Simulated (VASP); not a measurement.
MnO:

```xyz
2
Lattice="0.0000 2.4365 2.4365 2.4365 0.0000 2.4365 2.4365 2.4365 0.0000" Properties=species:S:1:pos:R:3 pbc="T T T"
Mn    0.0000    0.0000    0.0000
O     1.2183    1.2183    1.2183
```

Measurements of this composition are mostly on another form, of space group No. 225.

Base run:

* Program: VASP 6.6.1
* Functional: PBEsol
* Potentials or basis: VASP PAW PBE potentials, release 64 (Mn_pv, O)
* Cutoff: 520 eV
* k mesh: 7 × 7 × 7
* Occupations: gaussian, width 0.05 eV
* Spin: collinear spin, random start
* Starting moments: [-4.67, 0.0] μB
* Hubbard terms: Mn d U = 5 eV

Its results: band gap on the k mesh none (metal or under the smearing width); pressure -4.4 GPa.

**Question.** The run is repeated on the same cell with these changes: spin from collinear spin, random start to no spin polarisation; further incar settings from ALGO = Normal; EDIFF = 1e-06 to ALGO = Normal; EDIFF = 1e-06; NBANDS = 16. What comes out?

**Answer.** Band gap on the k mesh none (metal or under the smearing width); pressure -31.1 GPa.

Caveats: the PAW data sets were made with another functional, which shifts forces and pressure a little; a cell with one magnetic atom can't hold antiferromagnetic order, which such compounds often take (some runs); the pressure on the cell as given is tens of GPa (some runs); an odd number of electrons without spin polarisation forces a metal (some runs); a magnetic or distorted state may lie lower (some runs); U without spin polarisation on a metal has little footing (some runs).

Of two timed runs behind this (PBEsol+U single point; inputs of 2 atoms), the shorter took 22 s of wall time and the longer 40 s, on one MPI rank of AMD EPYC 7R43 (Zen 3). Launch command: `mpirun -np 1 vasp_std > vasp.out`. The hosts were shared with other jobs, which can slow a run.
